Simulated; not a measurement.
What DFT gives for YbSiOs

```xyz
12
Lattice="0.0000 7.1444 0.0000 -2.0624 3.5722 6.9127 2.0624 3.5722 6.9127" Properties=species:S:1:pos:R:3 pbc="T T T"
Yb    0.0000    0.0000    0.0000
Yb    0.0000    7.1444    6.9127
Yb    0.0000    7.1444   10.3691
Yb    0.0000    7.1444    3.4564
Si   -0.0002    2.3816    2.0393
Si   -0.0002    9.5260    8.9520
Si    0.0002    9.5260   11.7862
Si    0.0002    9.5260    4.8735
Os    0.0002    4.7628    8.4474
Os    0.0002    4.7628    1.5346
Os   -0.0002    4.7628    5.3781
Os   -0.0002   11.9072   12.2909
```

Level: PBE, no spin polarisation; 420 eV; 3×6×6 Γ-centred mesh; fermi-dirac occupations (width 0.1 eV); the program, fixed geometry.

Problem. Which element gives electrons and which takes them?

Solution. Bader charges in e: Yb +1.29, Si +0.14, Os -1.43. In the mean Yb gives up most and Os takes most.

Problem. What happens at the Fermi level?

Solution. It is a metal, with about 11 states/eV a cell as the mean within 0.25 eV of the Fermi level, mostly Os d (36 %), Yb f (30 %) and Yb d (15 %).

Problem. Where is the largest force?

Solution. The largest is on Si5 (and as large on other atoms): 1.00 eV/Å, components (0.00, 0.03, -1.00). It makes 79° with the line to a nearest neighbour, Os9 at 2.43 Å.

Problem. Is it stable against the elements?

Solution. -0.20 eV an atom against the elements' usual phases (free molecules for gases, crystals otherwise, with no correction for O₂ or N₂), so it is bound against them; other compounds may still compete. Relaxing would lower it.

Problem. What does the stress say?

Solution. The pressure is 9.7 GPa (compression positive), so with the atoms held at these fractions the cell would first expand; the forces are large, so a full relaxation may end otherwise. The principal stresses 8.5, 10.3, 10.3 GPa differ, so its shape would change too.

Origin: a known structure type with other elements, at an estimated volume, so it need not be a known compound. Caveats: no spin polarisation, so a magnetic state may lie lower; the k mesh is coarse if the cell is a metal; f levels without a U or exact exchange are poorly placed.

Cost: the run behind this (12 atoms in its input) needed 3.4 min (wall time) on one thread (processor not recorded). The program was a development build.
